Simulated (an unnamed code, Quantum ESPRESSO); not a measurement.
# C chain with one B atom in line: ballistic transmission, part 3 of 5

How well does the junction conduct in the ballistic limit? It is: C chain with one B atom in line.

Quantum ESPRESSO 7.5; plane-wave DFT, PBE, GBRV ultrasoft pseudopotentials; cross-check by the unnamed code with PAW datasets.

So far. Step 2 (Self-consistent run): The run needed 19 iterations to bring the estimated error under 1e-07 Ry; the largest force on any atom, held or free, is 2.10 eV/Å. Step 3 (Transmission with pwcond.x): At no point does T exceed the number of channels.

**4. The open system, with epsproj = 0.001**

Level of this step: transmission by pwcond, lead and junction from one cell; plane-wave DFT, PBE, GBRV ultrasoft pseudopotentials (Quantum ESPRESSO).

A sensitivity test on the input.

Input file cond.w.in:

```
&inputcond
  outdir = './out'
  prefixt = 'scf'
  tran_file = 'cond.w.dat'
  bdl = 0.6826666667
  bds = 2.2424266667
  ikind = 1
  ewind = 4.0
  epsproj = 0.001
  nz1 = 7
  energy0 = 2.0
  denergy = -0.1
/
1
  0.00000000 0.00000000 1.00000000
41
```

On the command line:

```sh
$ OMP_NUM_THREADS=1 mpirun -n 2 pwcond.x -in cond.w.in > cond.w.out
```

The log of the run:

```text
[banner, memory and clock lines left out]
Program PWCOND v.7.5 starts
[citation notice left out]

[...]
./out/scf.save/

[...]
negative rho (up, down):  9.079E-04 0.000E+00
     Reading collected, re-writing distributed wavefunctions

===== INPUT FILE containing all the regions =====

     GEOMETRY:

     lattice parameter (alat)  =      14.1729  a.u.
     the volume                =    6384.0847 (a.u.)^3
     the cross section         =     200.8724 (a.u.)^2
     l of the unit cell        =       2.2424 (alat)
     number of atoms/cell      =           13
     number of atomic types    =            2

     crystal axes: (cart. coord. in units of alat)
               a(1) = (  1.0000  0.0000  0.0000 )
               a(2) = (  0.0000  1.0000  0.0000 )
               a(3) = (  0.0000  0.0000  2.2424 )

   Cartesian axes

     site n.     atom                  positions (alat units)
          1        C      tau(  1)=(  0.5000  0.5000  2.2424  )
          2        C      tau(  2)=(  0.5000  0.5000  0.1707  )
          3        C      tau(  3)=(  0.5000  0.5000  0.3413  )
          4        C      tau(  4)=(  0.5000  0.5000  0.5120  )
          5        C      tau(  5)=(  0.5000  0.5000  0.6827  )
          6        C      tau(  6)=(  0.5000  0.5000  0.8533  )
          7        B      tau(  7)=(  0.5000  0.5000  1.0359  )
          8        C      tau(  8)=(  0.5000  0.5000  1.2184  )
          9        C      tau(  9)=(  0.5000  0.5000  1.3891  )
         10        C      tau( 10)=(  0.5000  0.5000  1.5598  )
         11        C      tau( 11)=(  0.5000  0.5000  1.7304  )
         12        C      tau( 12)=(  0.5000  0.5000  1.9011  )
         13        C      tau( 13)=(  0.5000  0.5000  2.0718  )

     nr1s                      =           54
     nr2s                      =           54
     nr3s                      =          120
     nr1sx                     =           54
     nr2sx                     =           54
     nr3sx                     =          120
     nr1                       =           60
     nr2                       =           60
     nr3                       =          135
     nr1x                      =           60
     nr2x                      =           60
     nr3x                      =          135

 _______________________________
  Radii of nonlocal spheres:

     type       ibeta     ang. mom.          radius (alat units)
       C          1         0                    0.0930
       C          2         0                    0.0930
       C          3         1                    0.0930
       C          4         1                    0.0930
       B          1         0                    0.0882
       B          2         0                    0.0882
       B          3         1                    0.0882
       B          4         1                    0.0882
----- General information -----

--- T calc. with identical leads (ikind=1) ---

     nrx                       =           54
     nry                       =           54
     nz1                       =            7

     energy0               =         2.0E+00
     denergy               =        -1.0E-01
     nenergy               =         41
     ecut2d                =         3.4E+01
     ewind                 =         4.0E+00
     epsproj               =         1.0E-03

     number of k_|| points=    1
                       cryst. coord.
        k(    1) = (   0.0000000   0.0000000), wk =   1.0000000
----- Information about left/right lead -----

     nocros                   =            8
     noins                    =           24
     norb                     =           40
     norbf                    =           80
     nrz                      =           37

      iorb      type   ibeta   ang. mom.   m       position (alat)
        1        1       1        0        1   taunew(   1)=(  0.5000  0.5000  0.0000)
        2        1       2        0        1   taunew(   2)=(  0.5000  0.5000  0.0000)
[...]
40        1       4        1        3   taunew(  40)=(  0.5000  0.5000  0.6827)
    k slab    z(k)  z(k+1)     crossing(iorb=1,norb)
    1   0.0000 0.0185 0.0185   1111111100000000000000000000000000000000
    2   0.0185 0.0369 0.0185   1111111100000000000000000000000000000000
[...]
37   0.6642 0.6827 0.0185   0000000000000000000000000000000011111111
----- Information about scattering region -----

     noins                    =           64
     norb                     =           80
     norbf                    =           80
     nrz                      =           83

      iorb      type   ibeta   ang. mom.   m       position (alat)
        1        1       1        0        1   taunew(   1)=(  0.5000  0.5000 -0.0000)
        2        1       2        0        1   taunew(   2)=(  0.5000  0.5000 -0.0000)
[...]
80        1       4        1        3   taunew(  80)=(  0.5000  0.5000  1.5598)
    k slab    z(k)  z(k+1)     crossing(iorb=1,norb)
    1   0.0000 0.0188 0.0188   11111111000000000000000000000000000000000000000000000000000000000000000000000000
    2   0.0188 0.0376 0.0188   11111111000000000000000000000000000000000000000000000000000000000000000000000000
[...]
83   1.5410 1.5598 0.0188   00000000000000000000000000000000000000000000000000000000000000000000000011111111
 ngper, shell number =          545          70
 ngper, n2d =          545          81
---  E-Ef =    2.0000000  k =    0.0000000   0.0000000
---  ie =          1  ik =          1
 Nchannels of the left tip =            2
 Right moving states:
   k1(2pi/a)   k2(2pi/a)   E-Ef (eV)
   0.1609996   0.0000040   2.0000000
   0.1609996   0.0000040   2.0000000
 Left moving states:
   k1(2pi/a)   k2(2pi/a)   E-Ef (eV)
  -0.1609996   0.0000040   2.0000000
  -0.1609996   0.0000040   2.0000000

 to transmit
 Band j to band i transmissions and reflections:
    j         i     |T_ij|^2    |R_ij|^2

    1 -->     1     0.90547     0.00049
    1 -->     2     0.00000     0.09404
   Total T_j, R_j =    0.90547  0.09453

    2 -->     1     0.00000     0.09404
    2 -->     2     0.90547     0.00049
   Total T_j, R_j =    0.90547  0.09453

E-Ef(ev), T(x2 spins) =    2.0000000   3.6218772
---  E-Ef =    1.9000000  k =    0.0000000   0.0000000
---  ie =          2  ik =          1
 Nchannels of the left tip =            2
 Right moving states:
   k1(2pi/a)   k2(2pi/a)   E-Ef (eV)
   0.1525826   0.0000040   1.9000000
   0.1525826   0.0000040   1.9000000
 Left moving states:
   k1(2pi/a)   k2(2pi/a)   E-Ef (eV)
  -0.1525826   0.0000040   1.9000000
  -0.1525826   0.0000040   1.9000000

 to transmit
 Band j to band i transmissions and reflections:
    j         i     |T_ij|^2    |R_ij|^2

    1 -->     1     0.90356     0.00051
    1 -->     2     0.00000     0.09593
   Total T_j, R_j =    0.90356  0.09644

    2 -->     1     0.00000     0.09593
    2 -->     2     0.90356     0.00051
   Total T_j, R_j =    0.90356  0.09644

E-Ef(ev), T(x2 spins) =    1.9000000   3.6142358
---  E-Ef =    1.8000000  k =    0.0000000   0.0000000
---  ie =          3  ik =          1
 Nchannels of the left tip =            2
 Right moving states:
   k1(2pi/a)   k2(2pi/a)   E-Ef (eV)
   0.1441149   0.0000040   1.8000000
   0.1441149   0.0000040   1.8000000
 Left moving states:
   k1(2pi/a)   k2(2pi/a)   E-Ef (eV)
  -0.1441149   0.0000040   1.8000000
  -0.1441149   0.0000040   1.8000000

 to transmit
 Band j to band i transmissions and reflections:
    j         i     |T_ij|^2    |R_ij|^2

    1 -->     1     0.90157     0.00050
    1 -->     2     0.00000     0.09793
   Total T_j, R_j =    0.90157  0.09843

    2 -->     1     0.00000     0.09793
    2 -->     2     0.90157     0.00050
   Total T_j, R_j =    0.90157  0.09843

E-Ef(ev), T(x2 spins) =    1.8000000   3.6062961
[... further energies and points left out ...]
---  E-Ef =   -1.8000000  k =    0.0000000   0.0000000
---  ie =         39  ik =          1
 Nchannels of the left tip =            2
 Right moving states:
   k1(2pi/a)   k2(2pi/a)   E-Ef (eV)
  -0.2109423   0.0000037  -1.8000000
  -0.2109423   0.0000037  -1.8000000
 Left moving states:
   k1(2pi/a)   k2(2pi/a)   E-Ef (eV)
   0.2109423   0.0000037  -1.8000000
   0.2109423   0.0000037  -1.8000000

 to transmit
 Band j to band i transmissions and reflections:
    j         i     |T_ij|^2    |R_ij|^2

    1 -->     1     0.61685     0.29071
    1 -->     2     0.00000     0.09244
   Total T_j, R_j =    0.61685  0.38315

    2 -->     1     0.00000     0.09244
    2 -->     2     0.61685     0.29071
   Total T_j, R_j =    0.61685  0.38315

E-Ef(ev), T(x2 spins) =   -1.8000000   2.4673880
---  E-Ef =   -1.9000000  k =    0.0000000   0.0000000
---  ie =         40  ik =          1
 Nchannels of the left tip =            2
 Right moving states:
   k1(2pi/a)   k2(2pi/a)   E-Ef (eV)
  -0.2229274   0.0000037  -1.9000000
  -0.2229274   0.0000037  -1.9000000
 Left moving states:
   k1(2pi/a)   k2(2pi/a)   E-Ef (eV)
   0.2229274   0.0000037  -1.9000000
   0.2229274   0.0000037  -1.9000000

 to transmit
 Band j to band i transmissions and reflections:
    j         i     |T_ij|^2    |R_ij|^2

    1 -->     1     0.60118     0.25048
    1 -->     2     0.00000     0.14834
   Total T_j, R_j =    0.60118  0.39882

    2 -->     1     0.00000     0.14834
    2 -->     2     0.60118     0.25048
   Total T_j, R_j =    0.60118  0.39882

E-Ef(ev), T(x2 spins) =   -1.9000000   2.4047125
---  E-Ef =   -2.0000000  k =    0.0000000   0.0000000
---  ie =         41  ik =          1
 Nchannels of the left tip =            2
 Right moving states:
   k1(2pi/a)   k2(2pi/a)   E-Ef (eV)
  -0.2350917   0.0000037  -2.0000000
  -0.2350917   0.0000037  -2.0000000
 Left moving states:
   k1(2pi/a)   k2(2pi/a)   E-Ef (eV)
   0.2350917   0.0000037  -2.0000000
   0.2350917   0.0000037  -2.0000000

 to transmit
 Band j to band i transmissions and reflections:
    j         i     |T_ij|^2    |R_ij|^2

    1 -->     1     0.58499     0.18013
    1 -->     2     0.00000     0.23489
   Total T_j, R_j =    0.58499  0.41501

    2 -->     1     0.00000     0.23489
    2 -->     2     0.58499     0.18013
   Total T_j, R_j =    0.58499  0.41501

E-Ef(ev), T(x2 spins) =   -2.0000000   2.3399440
   T_tot     2.00000      0.36219E+01
   T_tot     1.90000      0.36142E+01
   T_tot     1.80000      0.36063E+01
   T_tot     1.70000      0.35979E+01
   T_tot     1.60000      0.35891E+01
   T_tot     1.50000      0.35795E+01
   T_tot     1.40000      0.35690E+01
   T_tot     1.30000      0.35574E+01
   T_tot     1.20000      0.35445E+01
   T_tot     1.10000      0.35299E+01
   T_tot     1.00000      0.35132E+01
   T_tot     0.90000      0.34938E+01
   T_tot     0.80000      0.34709E+01
   T_tot     0.70000      0.34429E+01
   T_tot     0.60000      0.34071E+01
   T_tot     0.50000      0.33570E+01
   T_tot     0.40000      0.32727E+01
   T_tot     0.30000      0.30468E+01
   T_tot     0.20000      0.00000E+00
   T_tot     0.10000      0.36320E+01
   T_tot    -0.00000      0.34890E+01
   T_tot    -0.10000      0.34089E+01
   T_tot    -0.20000      0.33481E+01
   T_tot    -0.30000      0.32942E+01
   T_tot    -0.40000      0.32429E+01
   T_tot    -0.50000      0.31922E+01
   T_tot    -0.60000      0.31413E+01
   T_tot    -0.70000      0.30897E+01
   T_tot    -0.80000      0.30372E+01
   T_tot    -0.90000      0.29837E+01
   T_tot    -1.00000      0.29295E+01
   T_tot    -1.10000      0.28744E+01
   T_tot    -1.20000      0.28185E+01
   T_tot    -1.30000      0.27620E+01
   T_tot    -1.40000      0.27048E+01
   T_tot    -1.50000      0.26469E+01
   T_tot    -1.60000      0.25882E+01
   T_tot    -1.70000      0.25284E+01
   T_tot    -1.80000      0.24674E+01
   T_tot    -1.90000      0.24047E+01
   T_tot    -2.00000      0.23399E+01

[...]
```

The changed values were drawn from a wide range, not chosen for quality; the comparison shows what they did here together.

Beside the run it was changed from:

```
                                  quantity  this run  unchanged run  difference
 transmission at the Fermi level, one spin     1.744          1.751     -0.0064
lead channels at the Fermi level, one spin         2              2           0
```

Over all energies T moves by up to 0.63, at 0.2 eV, where the two runs count unlike lead channels.

The physical values in this table move by up to 0.37 %.

(Continued in part 4 of 5.)

[Logs are printed without paths, hosts, clocks, repeated set-up lines and the standing remarks that a program may print on its own settings, such as how far it seeks lower states.]

[Hosts, paths, dates, database ids (printed as entryN), source tags and the programs' standing remarks are cut or masked in the printed files.]

[Maps of the electrostatic potential energy from the unnamed code leave out the sawtooth potential of an applied field or a dipole correction, so their vacuum need not be flat; planar profiles and work functions include it.]
